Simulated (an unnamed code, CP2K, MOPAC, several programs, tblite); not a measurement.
Energy against volume for an ordered 8-atom cell of SnGe3Te4 on the rocksalt lattice (Pm-3m), at fixed shape and fractional coordinates, computed by several methods (PBE and r2SCAN, where shown, with plane waves in the unnamed code); the cell shown is that of r2SCAN. Space group Pm-3m (No. 221), cubic; a = 6.082 Å in the conventional setting, 28.12 Å³ an atom. Around Ge lie 6 Te at 3.04 Å; around Te lie 2 Sn at 3.04 Å and 4 Ge at 3.04 Å; around Sn lie 6 Te at 3.04 Å; around Te lie 6 Ge at 3.04 Å. (Calculated; spin-unpolarised; the phase may be known or hypothetical.) Energies count from each curve's lowest point; fits are third-order Birch-Murnaghan.

```
Ge Te Sn
1.0
     6.08191    0.00000    0.00000
     0.00000    6.08191    0.00000
     0.00000    0.00000    6.08191
Ge Te Sn
3 4 1
Direct
  0.50000 0.00000 0.00000
  0.00000 0.50000 0.00000
  0.00000 0.00000 0.50000
  0.00000 0.50000 0.50000
  0.50000 0.00000 0.50000
  0.50000 0.50000 0.00000
  0.00000 0.00000 0.00000
  0.50000 0.50000 0.50000
```

**Question.** r2SCAN, on the shape of its own relaxed cell, gives
```
V (Å³/atom)  E (meV/atom)
     26.434         18.07
     27.277          4.20
     28.121          0.00
     28.965          3.98
     29.808         14.88
```
What equilibrium volume and bulk modulus follow?

**Answer.** V₀ = 28.11 Å³ an atom and B₀ = 52 GPa.

light PBE (260 eV, its own mesh), on the shape of the cell shown:

| V (Å³/atom) | E (meV/atom) |
| --- | --- |
| 25.871 | 134.02 |
| 26.996 | 78.26 |
| 28.121 | 48.85 |
| 29.246 | 16.05 |
| 30.371 | 0.00 |
| 31.495 | 28.21 |

The points scatter about a smooth fit, as a low cutoff and a light mesh can make them, so no fit is quoted.

PM7 (MOPAC), on the shape of the cell shown, as a cluster of 64 atoms at the zone centre:
```
V (Å³/atom)  E (meV/atom)
     24.746         10.02
     26.434          0.00
     28.121        104.15
     29.808        299.02
     31.495        546.43
```
The points scatter about a smooth fit, so no fit is quoted.

PBE/DZVP (CP2K), on the shape of the cell shown:
```csv
V (Å³/atom),E (meV/atom)
24.746,123.61
26.434,40.51
28.121,3.47
29.808,0.00
31.495,21.14
```
V₀ = 29.15 Å³ an atom and B₀ = 45 GPa.

GFN1-xTB (tblite), on the shape of the cell shown, as a cluster of 64 atoms at the zone centre:

| V (Å³/atom) | E (meV/atom) |
| --- | --- |
| 24.746 | 0.00 |
| 26.434 | 70.98 |
| 28.121 | 179.14 |
| 29.808 | 307.94 |
| 31.495 | 461.30 |

The lowest point is an end point, so the minimum isn't bracketed.

Wall-clock times, where recorded: PBE single point in the unnamed code (2 runs, 8 atoms), 1.9 to 2.4 s each on 2 threads; r2SCAN single point in the unnamed code (5 runs, 8 atoms), 17 to 18 s each on 2 threads. They ran on Arm Neoverse N1. Each time covers all that its run computed. The hosts were shared, so the times are rough. The unnamed code was a development build.
